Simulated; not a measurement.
An ordered 4-atom cell of LaLuN2 on the rocksalt lattice (P4/mmm), relaxed with r2SCAN. The symmetry is P4/mmm (No. 123, tetragonal); conventional cell a = 3.576 Å, c = 5.054 Å, 16.16 Å³ an atom. La has 6 N at 2.53 Å; N has 2 La at 2.53 Å and 4 Lu at 2.53 Å; Lu has 6 N at 2.53 Å; N has 2 Lu at 2.53 Å and 4 La at 2.53 Å.

The axes x, y and z are those of this cell:
```
CELL_PARAMETERS angstrom
3.57611 0.00000 0.00000
0.00000 3.57611 0.00000
0.00000 0.00000 5.05424
ATOMIC_POSITIONS crystal
La 0.00000 0.00000 0.00000
N 0.00000 0.00000 0.50000
Lu 0.50000 0.50000 0.50000
N 0.50000 0.50000 0.00000
```

Unstrained: The HSE06 gap is indirect, 0.416 eV (M to Γ), below the direct gap of 0.423 eV at M. Least and direct gap differ so little that the kind isn't settled. Meshes: HSE06 6×6×4. Strains are changes of length per length. After each strain the atoms were relaxed again with r2SCAN within the symmetry that the strain leaves, so tilts or polar shifts that break it weren't tested; points keep the names that they have in the unstrained zone. No spin polarisation. The prototype was imposed, so other structures may be more stable.

(1) Apply uniaxial -3.47 % along z, other directions held. How far does the gap move, against the unstrained cell?

(2) Apply epitaxial +1.24 % in the xy plane, free normal strain -0.73 %. How far does the gap move, against the unstrained cell?

Results:

(1) HSE06: the gap goes from 0.416 to 0.240 eV (-0.176 eV).

(2) HSE06: the gap goes from 0.416 to 0.551 eV (+0.135 eV).

Spin-orbit coupling is left out.

The meshes of the hybrids are coarse, so their gaps aren't converged to the digits shown.

Time and hardware: 6 timed runs behind this (inputs of 4 atoms) took 2.3 to 81 s of wall time each (median 42 s), on 2 to 4 threads (processor not recorded). For example: r2SCAN relaxation, 8.3 s on 2 threads; HSE06 single point (3 runs), 75 to 81 s each on 2 to 4 threads. Launch command of the longest: `dft run input.yaml --threads 2 --pin off --max-ram 2211MiB --backend cpu --events-out ev --progress --plain --runs-dir out`. This isn't a like-for-like benchmark. The program was a development build.
